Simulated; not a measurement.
# Two states of CuO

```yaml
crystal:
  lattice:
    - [2.27138, 2.27138, 0.00000]
    - [-2.27138, 2.27138, 0.00000]
    - [0.00000, 0.00000, 4.54277]
  atoms:
    - { symbol: Cu, position: [0.00000, 0.00000, 0.00000] }
    - { symbol: Cu, position: [0.50000, 0.50000, 0.50000] }
    - { symbol: O, position: [0.50000, 0.00000, 0.25000] }
    - { symbol: O, position: [0.00000, 0.50000, 0.75000] }
```

Single point with r2SCAN. Cutoff 500 eV, PAW datasets, 7×7×5 Γ-centred k mesh, gaussian filling (width 0.0198 eV).

State A: Cu1 down, Cu2 down, O3 down, O4 down (collinear spin). State B: no moments (no spin polarisation).

Task: Compare the two self-consistent states.

Result: State A is lower by 19.2 meV an atom at zero smearing.

```
state  free energy (meV/atom)  largest moment in a small sphere (μB)  net moment (μB/cell)  gap on mesh (eV)  pressure (GPa)  largest force (eV/Å)
    A                     0.0                                   0.62                  1.96             metal            -5.7                  0.00
    B                    19.2                                   0.00                  0.00             metal            -7.4                  0.00
```

Origin: a known structure type with other elements, at an estimated volume, so it need not be a known compound.

Timing: of two timed runs behind this (inputs of 4 atoms), the shorter needed 37 s of wall time and the longer 78 s, on one thread (processor not recorded). The program was a development build.
